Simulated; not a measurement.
Computed with DFT PBE, scalar-relativistic, plane waves, PAW. All cells share a 420 eV cutoff and Γ-centred k meshes spaced at most about 0.3 Å⁻¹ (about 0.25 or finer for metals, 2π included). No spin polarisation.

These are static total energies at zero pressure.

Two relaxed structures of HfTi₃N₄:

A.

```cif
data_structure
_symmetry_space_group_name_H-M 'Pm-3m'
_symmetry_Int_Tables_number 221
_cell_length_a 4.3419
_cell_length_b 4.3419
_cell_length_c 4.3419
_cell_angle_alpha 90.000
_cell_angle_beta 90.000
_cell_angle_gamma 90.000
_cell_volume 81.85
loop_
_atom_site_label
_atom_site_type_symbol
_atom_site_symmetry_multiplicity
_atom_site_Wyckoff_symbol
_atom_site_fract_x
_atom_site_fract_y
_atom_site_fract_z
_atom_site_occupancy
Hf1 Hf 1 a 0.00000 0.00000 0.00000 1
Ti1 Ti 3 c 0.50000 0.00000 0.50000 1
N1 N 1 b 0.50000 0.50000 0.50000 1
N2 N 3 d 0.00000 0.50000 0.00000 1
```

B.

```cif
data_structure
_symmetry_space_group_name_H-M 'P-6m2'
_symmetry_Int_Tables_number 187
_cell_length_a 3.0021
_cell_length_b 3.0021
_cell_length_c 10.4181
_cell_angle_alpha 90.000
_cell_angle_beta 90.000
_cell_angle_gamma 120.000
_cell_volume 81.32
loop_
_atom_site_label
_atom_site_type_symbol
_atom_site_symmetry_multiplicity
_atom_site_Wyckoff_symbol
_atom_site_fract_x
_atom_site_fract_y
_atom_site_fract_z
_atom_site_occupancy
Hf1 Hf 1 f 0.66667 0.33333 0.50000 1
Ti1 Ti 1 e 0.66667 0.33333 0.00000 1
Ti2 Ti 2 h 0.33333 0.66667 0.75636 1
N1 N 2 g 0.00000 0.00000 0.63333 1
N2 N 2 g 0.00000 0.00000 0.12221 1
```

Question: Which would you expect to be lower, and how large is the difference?

Answer: A is lower, by 94 meV/atom. A has Hf and Ti ordered on rock salt sites, space group Pm-3m (No. 221), 10.2 Å³/atom and no gap on its mesh; B has space group P-6m2 (No. 187), 10.2 Å³/atom and no gap. Counting N atoms around Hf and Ti (those within 1.25 times the shortest such distance or 1.15 times the sum of covalent radii, 1.27 where that leaves under three), A and B both have Hf 6, Ti 6. Both come from invented guesses. The lowest form computed isn't among them: it has Hf and Ti ordered on rock salt sites, space group P4/mmm (No. 123), 10.2 Å³/atom and lies 6 meV/atom below the best shown.

Spin–orbit coupling, which can matter for Hf, is left out. Cells relaxed within their symmetry can be saddle points. Some types were kept out of the candidates beforehand, so the set may lack a known form.
